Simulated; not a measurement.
Cu Kα1 powder pattern (kinematic, no thermal factors).
```json
{"2θ (°)": "19.21", "relative intensity": "10"}
{"2θ (°)": "27.58", "relative intensity": "45"}
{"2θ (°)": "29.00", "relative intensity": "15"}
{"2θ (°)": "29.25", "relative intensity": "23"}
{"2θ (°)": "33.83", "relative intensity": "100"}
{"2θ (°)": "39.00", "relative intensity": "2"}
{"2θ (°)": "40.44", "relative intensity": "41"}
{"2θ (°)": "48.43", "relative intensity": "37"}
{"2θ (°)": "48.76", "relative intensity": "45"}
{"2θ (°)": "49.32", "relative intensity": "1"}
{"2θ (°)": "49.82", "relative intensity": "6"}
{"2θ (°)": "52.88", "relative intensity": "4"}
{"2θ (°)": "56.94", "relative intensity": "6"}
{"2θ (°)": "57.44", "relative intensity": "4"}
{"2θ (°)": "57.74", "relative intensity": "13"}
{"2θ (°)": "57.88", "relative intensity": "3"}
{"2θ (°)": "60.09", "relative intensity": "8"}
{"2θ (°)": "60.67", "relative intensity": "19"}
{"2θ (°)": "64.13", "relative intensity": "2"}
{"2θ (°)": "65.15", "relative intensity": "11"}
{"2θ (°)": "67.36", "relative intensity": "8"}
{"2θ (°)": "71.17", "relative intensity": "12"}
{"2θ (°)": "71.88", "relative intensity": "2"}
{"2θ (°)": "78.19", "relative intensity": "5"}
{"2θ (°)": "78.23", "relative intensity": "1"}
{"2θ (°)": "78.62", "relative intensity": "1"}
{"2θ (°)": "79.00", "relative intensity": "3"}
{"2θ (°)": "80.92", "relative intensity": "21"}
{"2θ (°)": "81.43", "relative intensity": "17"}
{"2θ (°)": "85.45", "relative intensity": "11"}
{"2θ (°)": "87.47", "relative intensity": "4"}
```

The pattern is computed from a structure relaxed with DFT PBE, scalar-relativistic, plane waves, PAW. Collinear spin, ending at 7.1 μB a primitive cell. Its elements are Gd, O, Ta.

Q: Give the structure.

A: GdTa3O.
Space group P-6m2 (No. 187). a = 3.732 Å, b = 3.732 Å, c = 9.231 Å, α = 90.00°, β = 90.00°, γ = 120.00°
| atom | site | symmetry | x | y | z |
| --- | --- | --- | --- | --- | --- |
| Gd | 1c | -6m2 | 0.3333 | 0.6667 | 0.0000 |
| Ta | 2g | 3m. | 0.0000 | 0.0000 | 0.3329 |
| Ta | 1d | -6m2 | 0.3333 | 0.6667 | 0.5000 |
| O | 1e | -6m2 | 0.6667 | 0.3333 | 0.0000 |

A pattern alone doesn't exclude other cells with like lines; this is the one computed.

Another cell of GdTa3O relaxed alike, in Pm-3m, lies 291 meV/atom lower, so this cell isn't the stable form at this level.

The structure comes from a generated guess; another structure or a mixture of phases may lie lower. The 4f shell has no Hubbard U here.

Run times: 3 of the runs behind this (inputs of 5 atoms) took 64 s to 4.1 min of wall time each, on one thread of Intel Xeon Platinum 8259CL (Skylake/Cascade Lake). Launch command: `dft run input.yaml --threads 1 --pin off --max-ram 2560MiB --backend cpu --events-out ev --progress --plain --runs-dir out`. The hosts were shared with other jobs. The program was a development build.
